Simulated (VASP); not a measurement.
Runs of VASP 6.6.1 on CsI. Symmetry: Fm-3m, No. 225, cubic system. The conventional cell has a = 7.854 Å, b = 7.854 Å, c = 7.854 Å, α = 90.00°, β = 90.00°, γ = 90.00°. Cs (site symmetry m-3m) is surrounded by 6 I at 3.93 Å. I (site symmetry m-3m) has 6 Cs at 3.93 Å as nearest neighbours. The cell comes from a database or a generator and needn't be the stable form of this composition.

```tsv
task	cell	gap on the mesh (eV)	pressure (GPa)
electric field gradients	atom 2 (I) moved by [0.046188, 0.046188, 0.046188] A, crystal datasets	3.86	0.0
electric field gradients	volume scaled by 1.06, crystal datasets	3.75	-0.4
single point	xy shear strain of -3 %	(a)	0.0
single point	as given	3.86	0.0
```

Alike in all rows: level PBE; potentials or basis VASP PAW PBE potentials, release 64 (Cs_sv, I); no spin polarisation; k mesh 9 × 9 × 9; cutoff (eV) 520; smearing fermi-dirac 0.05 eV.

Problem. Estimate the missing entries.

Solution. (a) 3.84.

Caveats: spin-orbit coupling is left out, which moves the levels of the heavy elements; an odd mesh through Γ misses points on the zone boundary, where band edges often lie.

A k mesh can miss the band edges, and the runs leave out spin-orbit coupling on Cs, I.

Time and hardware: 4 timed runs behind this (inputs of 2 atoms) took 36 s to 4.1 min of wall time each, on one MPI rank of AMD EPYC 9R45 (Zen 5) or Intel Xeon Platinum 8259CL (Skylake/Cascade Lake). Launch command: `mpirun -np 1 vasp_std > vasp.out`. The hosts were shared with other jobs.
